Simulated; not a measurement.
# Structure search for BeBr₃

Theory: DFT PBE, scalar-relativistic, plane waves, PAW. All cells share a 420 eV cutoff and Γ-centred k meshes spaced at most about 0.3 Å⁻¹ (about 0.25 or finer for metals, 2π included). No spin polarisation.

The zero of energy is the elements' standard structures at the same level; no fitted shifts are applied. The references include crystalline Br.

All energies are static (0 K, no zero-point motion). Larger cells and other orderings weren't all tried, so the list isn't exhaustive. No dispersion correction is applied, so the spacing and binding between layers, chains or molecules are poorly described (P6_3/mmc, P6/mmm, I4/mmm), and this can change margins and order among such cells. In P6/mmm, I4/mmm, Fm-3m, Pm-3m an odd number of electrons in the primitive cell allows no gap without spin; a larger cell or a magnetic state could open one. The reference form of Br is held partly by dispersion forces, which this level lacks.

Invented guesses were relaxed alike, and ends that match in structure were merged. ΔE counts from the first row. Coordination counts Br atoms around Be (those within 1.25 times the shortest such distance or 1.15 times the sum of covalent radii; a plus sign parts nearer from farther groups; the shortest distance is added where it is long for a bond). The ends were matched against large subsets of the Crystallography Open Database and the Materials Project, so a missing match doesn't prove that a structure is unreported.

| # | reached from | type and space group | atoms | Å³/atom | coordination | ΔE (meV/atom) | gap on mesh (eV) | in databases |
| --- | --- | --- | --- | --- | --- | --- | --- | --- |
| 1 | La3Al type (P6_3/mmc) | P6_3/mmc (No. 194) | 8 | 40.7 | Be 6 | 0 | 0.00 | no match |
| 2 | Li3N type (P6/mmm) | P6/mmm (No. 191) | 4 | 25.2 | Be 2 | 301 | 0.00 | no match |
| 3 | TiAl3 (D0_22) type (I4/mmm) | I4/mmm (No. 139) | 4 | 28.6 | Be 4 from 2.8 Å | 767 | 0.00 | no match |
| 4 | LuMg3 type (Fm-3m) | BiF3 (D0_3), Fm-3m (No. 225) | 4 | 22.6 | Be 8+6 from 3.1 Å | 1024 | 0.00 | no match |
| 5 | Cu3Au (L1_2) type (Pm-3m) | Pm-3m (No. 221) | 4 | 24.2 | Be 12 from 3.2 Å | 1196 | 0.00 | no match |

The lowest: Space group P6_3/mmc (No. 194), hexagonal, a = 11.197 Å, c = 3.001 Å. Around Be lie 6 Br at 2.44 Å and 2 Be at 3.00 Å; Br has 2 Be at 2.44 Å. Its energy over the elements is −0.35 eV/atom. Whether it is stable depends on the other phases of the system, which aren't compared here. An observed structure of this formula, if there is one, may be missing.

```yaml
crystal:
  lattice:
    - [11.19655, 0.00000, 0.00000]
    - [-5.59827, 9.69650, 0.00000]
    - [0.00000, 0.00000, 3.00107]
  atoms:
    - { symbol: Be, position: [0.66667, 0.33333, 0.75000] }
    - { symbol: Be, position: [0.33333, 0.66667, 0.25000] }
    - { symbol: Br, position: [0.23412, 0.46825, 0.75000] }
    - { symbol: Br, position: [0.53175, 0.76587, 0.75000] }
    - { symbol: Br, position: [0.23412, 0.76587, 0.75000] }
    - { symbol: Br, position: [0.76587, 0.53175, 0.25000] }
    - { symbol: Br, position: [0.46825, 0.23412, 0.25000] }
    - { symbol: Br, position: [0.76587, 0.23412, 0.25000] }
```

The second: Space group P6/mmm (No. 191), hexagonal, a = 5.164 Å, c = 4.361 Å. Be is surrounded by 2 Br at 2.18 Å and 6 Br at 2.98 Å; Br on a site of symmetry 6/mmm is surrounded by 2 Be at 2.18 Å; Br on a site of symmetry -6m2 is surrounded by 3 Br at 2.98 Å and 3 Be at 2.98 Å. Counting Br atoms around Be, the first has Be 6 and the second has Be 2. Cells relaxed within their symmetry can be saddle points.

```yaml
crystal:
  lattice:
    - [5.16449, 0.00000, 0.00000]
    - [-2.58225, 4.47258, 0.00000]
    - [0.00000, 0.00000, 4.36085]
  atoms:
    - { symbol: Be, position: [0.00000, 0.00000, 0.00000] }
    - { symbol: Br, position: [0.00000, 0.00000, 0.50000] }
    - { symbol: Br, position: [0.33333, 0.66667, 0.00000] }
    - { symbol: Br, position: [0.66667, 0.33333, 0.00000] }
```

Some candidate types were left out of the draw beforehand, so a known form may be missing.
